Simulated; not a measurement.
K2Se (antifluorite), relaxed with r2SCAN, was run under altered settings. All numbers are computed, without spin polarisation but where a row says otherwise.

```xyz
3
Lattice="0.0000 3.8405 3.8405 3.8405 0.0000 3.8405 3.8405 3.8405 0.0000" Properties=species:S:1:pos:R:3 pbc="T T T"
Se    0.0000    0.0000    0.0000
K     1.9202    1.9202    1.9202
K     5.7607    5.7607    5.7607
```

The base run's other keys:
```yaml
kpoints:
  mp_grid: { grid: [4, 4, 4] }
hamiltonian:
  xc: hse06
scf:
  occupations: { method: fixed }
  n_extra_bands: 4
```

It takes 14 iterations with 2229 plane waves at 420 eV and 8 k points, and leaves a mean stress of +0.15 GPa. The gap over this mesh is 3.008 eV. It ran on 4 threads of Arm Neoverse N1 (shared host).

Outcomes, with energy and stress as changes against the base:
```
                                  setting    outcome  ΔF (meV/atom)  Δ mean stress (GPa)  gap on the mesh (eV)  iterations  wall time
                     hamiltonian.xc: pbe0  converged              –                  0.0                 3.687          13       19 s
PBE hybrid, exx coeff 0.35, omega 0.1 1/Å  converged              –                 -0.1                 3.813          15       22 s
                  hamiltonian.xc: lc_wpbe  converged              –                 -0.3                 7.672          13       25 s
 PBE hybrid, exx coeff 0.1, omega 0.3 1/Å  converged              –                 +0.2                 2.410          10       18 s
```
A dash marks a value that wasn't obtained or can't be compared. Stress is positive in compression. The base took 20 s.

- hamiltonian.xc: pbe0. The mean stress moves by 0.0 GPa and the gap on the mesh by +0.679 eV (to 3.687). It's another functional on the same cell, so totals aren't comparable.
- PBE hybrid, exx coeff 0.35, omega 0.1 1/Å. That is 35 % exact exchange, screened with ω = 0.1 1/Å, against HSE06's 25 % screened at 0.208 1/Å. The mean stress moves by -0.1 GPa and the gap on the mesh by +0.805 eV (to 3.813). Totals of different functionals aren't comparable. The program warns that on this mesh the truncation of the exchange isn't bounded, so part of the change can be an error of the mesh.
- hamiltonian.xc: lc_wpbe. The mean stress moves by -0.3 GPa and the gap on the mesh by +4.664 eV (to 7.672). It's another functional on the same cell, so totals aren't comparable.
- PBE hybrid, exx coeff 0.1, omega 0.3 1/Å. That is 10 % exact exchange, screened with ω = 0.3 1/Å, against HSE06's 25 % screened at 0.208 1/Å. The mean stress moves by +0.2 GPa and the gap on the mesh by -0.598 eV (to 2.410). Totals of different functionals aren't comparable.

Spin-orbit coupling is left out.

The stress of a hybrid is loosely converged in these runs.

The meshes of the hybrids are coarse, so their gaps aren't converged to the digits shown.
